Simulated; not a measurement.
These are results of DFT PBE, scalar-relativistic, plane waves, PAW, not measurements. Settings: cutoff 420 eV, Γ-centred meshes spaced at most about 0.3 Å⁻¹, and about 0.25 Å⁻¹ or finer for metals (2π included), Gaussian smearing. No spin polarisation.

Temperature and zero-point effects are left out.

Question: Order these relaxed structures of BaY₂Si₂ by energy, lowest first, with the energy over the lowest of them.
A.

```xyz
5
Lattice="-2.4182 2.4182 6.1345 2.4182 -2.4182 6.1345 2.4182 2.4182 -6.1345" Properties=species:S:1:pos:R:3 pbc="T T T"
Ba    0.0000    0.0000    0.0000
Y     0.0000    2.4182    3.0673
Y     2.4182    0.0000    3.0673
Si    0.0000    0.0000    4.8169
Si    0.0000    0.0000    7.4522
```

B.

```xyz
5
Lattice="4.0237 0.0000 0.0000 -2.0118 3.4846 0.0000 0.0000 0.0000 11.1275" Properties=species:S:1:pos:R:3 pbc="T T T"
Ba    0.0000    0.0000    0.0000
Y     0.0000    0.0000    3.7044
Y     0.0000    0.0000    7.4231
Si    0.0000    2.3231    5.5637
Si    2.0118    1.1615    5.5637
```

C.

```xyz
5
Lattice="-2.6624 2.6624 5.7236 2.6624 -2.6624 5.7236 2.6624 2.6624 -5.7236" Properties=species:S:1:pos:R:3 pbc="T T T"
Ba    0.0000    0.0000    0.0000
Y     0.0000    0.0000    7.6998
Y     0.0000    0.0000    3.7475
Si    0.0000    2.6624    2.8618
Si    2.6624    0.0000    2.8618
```

D.

```xyz
5
Lattice="4.7024 0.0000 0.0000 0.0000 4.7024 0.0000 0.0000 0.0000 7.0178" Properties=species:S:1:pos:R:3 pbc="T T T"
Ba    0.0000    0.0000    0.0000
Y     2.3512    2.3512    5.1391
Y     2.3512    2.3512    1.8787
Si    2.3512    0.0000    3.5089
Si    0.0000    2.3512    3.5089
```

E.

```xyz
5
Lattice="5.8214 0.0000 0.0000 -2.9107 5.0415 0.0000 0.0000 0.0000 5.7183" Properties=species:S:1:pos:R:3 pbc="T T T"
Ba    0.0000    0.0000    2.8592
Y     0.0000    3.3610    0.0000
Y     2.9107    1.6805    0.0000
Si    0.0000    3.3610    2.8592
Si    2.9107    1.6805    2.8592
```

Answer: A (0 meV/atom), C (151 meV/atom), B (195 meV/atom), D (376 meV/atom), E (770 meV/atom). Forms: A ThCr2Si2 type, I4/mmm; C I4/mmm; B P6/mmm; D P4/mmm; E P6/mmm. Counting Si atoms around Ba and Y (those within 1.25 times the shortest such distance or 1.15 times the sum of covalent radii, 1.27 where that leaves under three; a plus sign parts nearer from farther groups; the shortest distance is added where it exceeds 1.18 times the sum of covalent radii): A has Ba 8, Y 4; C has Ba 8 from 3.9 Å, Y 4; B has Ba 12+12 from 6.0 Å, Y 6; D has Ba 8 from 4.2 Å, Y 4; E has Ba 6, Y 2. B holds Si–Si nets (shortest 2.32 Å) (bonds between like non-metal atoms; other contacts aren't counted). All come from invented guesses.

Cells relaxed within their symmetry can be saddle points. Some structure types and database cells were kept out of the candidates from the start, so a known form may be missing.
